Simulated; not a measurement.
## 41K nuclear quadrupole resonance in K3HS2O8

Cell: a computed structure from the Materials Project (it need not be an observed phase), ions relaxed with PBE at fixed cell.

Space group C2/m (No. 12); a = 9.7549, b = 5.8372, c = 7.8040 Å, β = 110.11°.

```csv
site,Wyckoff,site symmetry,x,y,z
K1,4i,m,0.1998,0.0000,0.6077
K3,2a,2/m,0.0000,0.0000,0.0000
H,2b,2/m,0.5000,0.0000,0.0000
S,4i,m,0.4218,0.0000,0.2357
O7,8j,1,0.4911,0.7892,0.6954
O9,4i,m,0.7175,0.0000,0.7285
O13,4i,m,0.3831,0.0000,0.0244
```

One atom of each set is listed; the run and its k-mesh use a cell of 14 atoms with edges of 5.68, 5.68, 7.80 Å.

The numbers come from a DFT calculation (r2SCAN, plane waves and PAW, scalar-relativistic, 500 eV cutoff, Γ-centred 4×4×3 k-points, Fermi–Dirac smearing 0.02 eV).

41K: I = 3/2, Q = 73.40 mb (year-2017 value). Static lattice, zero field.

Question: Predict the zero-field 41K lines of each site.

Answer: For I = 3/2 there is one line, ν = (|C_Q|/2)(1 + η²/3)^½.

```
site  atoms  V_zz (10²¹ V/m²)  C_Q (MHz)     η  line frequencies (MHz)
  K1      2              0.84       1.49  0.80                   0.821
  K3      1             -2.09      -3.71  0.36                    1.89
```

Question: And for ³⁹K (I = 3/2, Q = 60.30 mb) on K3?

Answer: C_Q scales with Q to -3.05 MHz, with lines at 1.56 MHz.

The largest force is 0.7 eV/Å, so the atoms aren't at the calculated equilibrium and relaxing them would move these values.

The run took 41 s of wall time (41 s of CPU time) and 1 GiB at its peak, on 1 thread of Arm Neoverse V1 (aarch64; 8 cores open to the job, memory cap 2.5 GiB, no GPU), a shared host with a load of 0.6 a core.
